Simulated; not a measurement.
## Structure relaxation of P2Pb

These are results of DFT PBE, scalar-relativistic, plane waves, PAW, not measurements. Cutoff 420 eV, Γ-centred k mesh, Gaussian smearing, no spin polarisation in the final step.

The start puts P2Pb on the sites of a reported Th2Ag cell (I4/mcm, No. 140), with Pb in place of Ag, P in place of Th, at a guessed volume.

```yaml
crystal:
  lattice:
    - [-3.53917, 3.53917, 2.72466]
    - [3.53917, -3.53917, 2.72466]
    - [3.53917, 3.53917, -2.72466]
  atoms:
    - { symbol: P, position: [0.15850, 0.65850, 0.81700] }
    - { symbol: P, position: [0.65850, 0.84150, 0.50000] }
    - { symbol: P, position: [0.84150, 0.34150, 0.18300] }
    - { symbol: P, position: [0.34150, 0.15850, 0.50000] }
    - { symbol: Pb, position: [0.75000, 0.75000, 0.00000] }
    - { symbol: Pb, position: [0.25000, 0.25000, 0.00000] }
```

Steps on the 4×4×4 mesh (6 atoms). 12 of 15 steps are shown, and the free energy counts from the last. Trial steps that were taken back and renewals of the plane-wave basis can be among the rows.

```csv
step,ΔF (meV/atom),V (Å³/atom),P (GPa),largest force component (eV/Å)
1,1046.1,22.75,4.45,0.519
2,906.8,23.65,0.35,1.010
4,264.1,23.05,0.47,0.831
5,254.9,23.38,5.78,2.097
6,143.3,24.11,-0.88,0.113
7,82.2,23.55,-0.20,0.331
9,52.3,22.98,-0.84,0.038
10,51.2,22.65,0.05,0.008
11,19.0,22.65,1.64,0.004
12,5.9,23.05,0.72,0.006
14,0.3,23.39,-0.04,0.003
15,0.0,23.39,-0.02,0.003
```

A final relaxation ran on a 10×10×10 mesh. The relaxed crystal, I4/mcm (No. 140):

Space group I4/mcm (No. 140). a = 6.087 Å, b = 6.087 Å, c = 7.583 Å, α = 90.00°, β = 90.00°, γ = 90.00°
```json
{"atom": "P", "site": "8h", "symmetry": "m.2m", "x": "0.6196", "y": "0.1196", "z": "0.0000"}
{"atom": "Pb", "site": "4a", "symmetry": "422", "x": "0.0000", "y": "0.0000", "z": "0.7500"}
```

```json
{
 "Volume per atom": "23.41 Å³",
 "Density": "6.36 g/cm³",
 "Energy over the elements": "0.17 eV/atom",
 "Gap on the 10×10×10 mesh": "0 eV (a metal)"
}
```

Formation energies are uncorrected and refer to the elements' standard structures at the same level.

The final run used a 10×10×10 mesh on its 6-atom cell and 0.10 eV smearing. The k mesh leaves about 4 meV/atom of noise in metals. Spin–orbit coupling is left out.

Symmetry constrained the relaxation, so the result can be a saddle point.

Cost: 3 runs of about 4.5 core-minutes in all, on AMD EPYC 7R43 (Zen 3) (shared hosts).